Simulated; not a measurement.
B started on a N site in zincblende BN, 64 atoms, charge +3

All numbers come from an electronic-structure code (PAW, plane waves, no spin–orbit coupling) at the single k point (¼, ¼, ¼) without its symmetry partners. The atoms were relaxed with PBEsol in a fixed cell; other functionals are single points on those atoms unless said otherwise. The valence top and gap of the host come from its small cell on a dense mesh, with the band extrema sought between the mesh points, lined up by the mean potential, PBEsol gap 4.30 eV, HSE06 gap 5.80 eV. The charge correction uses an assumed dielectric constant of 7.1.

Cell: a = 7.212 Å, b = 7.212 Å, c = 7.212 Å, α = 90.00°, β = 90.00°, γ = 90.00°.

Nearest atoms after relaxation, from the placed atom (for vacancies from the middle of the vacant sites): B at 1.69 Å, B at 1.83 Å, B at 1.83 Å, B at 1.83 Å, N at 2.49 Å, N at 2.49 Å, N at 2.49 Å, N at 2.53 Å.

Chemical potentials μ are those of reference phases of the elements at zero temperature by the same functional (the usual solids, diamond for C, grey Sn, and the molecules H2, N2, O2, F2, Cl2, Br2 and S8).

```
functional  E(defect) − E(host) − Σ nμ + q·E_VBM (eV)  monopole (eV)  alignment (eV)  formation energy at E_F = VBM (eV)  moment (μB)                         wall time, shared host
    PBEsol                                       6.06           3.59           -0.90                                8.75          1.0  40 s on 7 threads of Neoverse-V2 (relaxation)
     HSE06                                       4.61           3.59           -0.78                                7.42          1.0              110 s on 7 threads of Neoverse-V2
```

(1) How does the monopole term follow by hand for this cubic cell?

HSE06 one-electron levels near the gap (the ten most localised at most), from the host's valence top, not corrected for the charge's images:

| level (eV) | spin | filling | atoms sharing it | element of the atom with most weight |
| --- | --- | --- | --- | --- |
| 1.71 | down | 0.00 | 6.4 | B |
| 1.88 | up | 0.00 | 8.0 | B |
| 1.89 | up | 0.00 | 7.9 | B |
| 2.07 | down | 0.00 | 7.6 | B |
| 2.08 | down | 0.00 | 7.5 | B |

All elements are taken at their own reference at once; growth conditions shift these energies, within the limits that competing phases set.

One k point and a cell of this size can leave errors of several tenths of an eV in such numbers.

## Answers

(1) q²·α·e²/(4πε₀)/(2εL) with the Madelung constant α = 2.837 and e²/4πε₀ = 14.40 eV·Å: 9 × 2.837 × 14.40 / (2 × 7.1 × 7.212) = 3.59 eV.
